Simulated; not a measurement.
Gradients around a point defect in ZnS with Mg replacing Zn

Defect: Mg replacing Zn, neutral cell, 32 atoms; a supercell of ZnS (space group P6_3mc) built from a COD entry, with the ions relaxed around the defect (PBE).

Space group P3m1 (No. 156); a = 7.6454, c = 12.5200 Å, γ = 120.00°.

```
site  Wyckoff  site symmetry       x       y       z
 Zn1       3d            .m.  0.8326  0.6652  0.9984
 Zn3       1b            3m.  0.3333  0.6667  0.0004
 Zn5       3d            .m.  0.8324  0.6649  0.5016
 Zn7       1b            3m.  0.3333  0.6667  0.5000
  Mg       1a            3m.  0.0000  0.0000  0.2510
Zn10       3d            .m.  0.9996  0.4998  0.2500
Zn13       3d            .m.  0.1669  0.8331  0.7501
Zn16       1c            3m.  0.6667  0.3333  0.7496
 S17       3d            .m.  0.8295  0.6590  0.1848
 S19       1b            3m.  0.3333  0.6667  0.1877
 S21       3d            .m.  0.8332  0.6664  0.6882
 S23       1b            3m.  0.3333  0.6667  0.6870
 S25       1a            3m.  0.0000  0.0000  0.4441
 S26       3d            .m.  0.9998  0.4999  0.4376
 S29       3d            .m.  0.1668  0.8332  0.9375
 S32       1c            3m.  0.6667  0.3333  0.9358
```

One atom of each set is listed.

The numbers come from a DFT calculation (r2SCAN, plane waves and PAW, scalar-relativistic, 500 eV cutoff, Γ-centred 3×3×2 k-points, Fermi–Dirac smearing 0.01 eV).

V_zz is the principal component of the electric field gradient with the largest magnitude, η = (V_xx − V_yy)/V_zz and C_Q = eQV_zz/h.

Moments used: Q(25Mg) = 199.4 mb; Q(33S) = -69.40 mb; Q(67Zn) = 122.0 mb.

The last gradient column comes from a run on the pure host: its own cell of 8 atoms at the same lattice, r2SCAN, 10×10×3 k-points, ions relaxed with PBE. Small differences can come from the two k-meshes.

Q: What gradients do the nuclei at and around the defect feel?

A: The run is not spin-polarised.

| site | atoms alike | distance (Å) | V_zz (10²¹ V/m²) | η | C_Q (MHz) | V_zz (η) in the pure host |
| --- | --- | --- | --- | --- | --- | --- |
| Mg | 1 | 0.00 | -0.029 | 0.00 | -0.138 | Zn 0.007 (0.00) |
| S17 | 3 | 2.41 | -4.56 | 0.07 | 7.65 | 0.094 (0.00) |
| S25 | 1 | 2.42 | -4.06 | 0.00 | 6.81 | 0.20 (0.00) |
| Zn10 | 3 | 3.82 | -0.45 | 0.89 | -1.32 | 0.007 (0.00) |
| Zn5 | 3 | 3.84 | -0.29 | 0.21 | -0.848 | 0.15 (0.00) |
| Zn1 | 3 | 3.86 | -0.24 | 0.17 | -0.722 | 0.15 (0.00) |
| S23 | 1 | 7.02 | 0.14 | 0.00 | -0.237 | 0.094 (0.00) |
| Zn16 | 1 | 7.64 | -0.13 | 0.00 | -0.381 | 0.007 (0.00) |

The nearest sites are listed, then the nearest (where missing) and the farthest of each element: 8 of 16 sites, with |V_zz| up to 0.36 on the others.

Against the pure host, among the host's own atoms, the gradient tensor moves most on S17 at 2.41 Å, by 4.52 along its most changed direction (V_zz from 0.094 to -4.56, now along another axis); on Zn16, the farthest listed (7.64 Å), it moves by 0.14. On S17, Zn5 and Zn1 the largest value lies along another axis than in the host, so the two V_zz can't be compared directly. On S25 the defect's part outweighs the host's, and V_zz turns sign along the same axis.

The impurity has 4 S at 2.41–2.42 Å.

The defect repeats with the cell of 32 atoms, so it feels its images. Zn10, S23 and Zn16 lie about as near to a second image as to the first, so V_zz and η there (zeros too) aren't those beside a lone defect. The relaxation keeps the site symmetry 3m of the start, so the impurity can move only along its axis; a start off the site could end lower. With these PAW files V_zz is typically within 2 to 3 % of all-electron values, but misses above 10 % occur on Zn. Where η is near 1 the sign of V_zz means little.

Hardware: 1 thread of Arm Neoverse V2 (aarch64; 8 cores open to the job, memory cap 3.0 GiB, no GPU), a shared host with a load of 0.3 a core. Wall time 3.4 min, CPU time 3.4 min, peak memory 2.3 GiB.
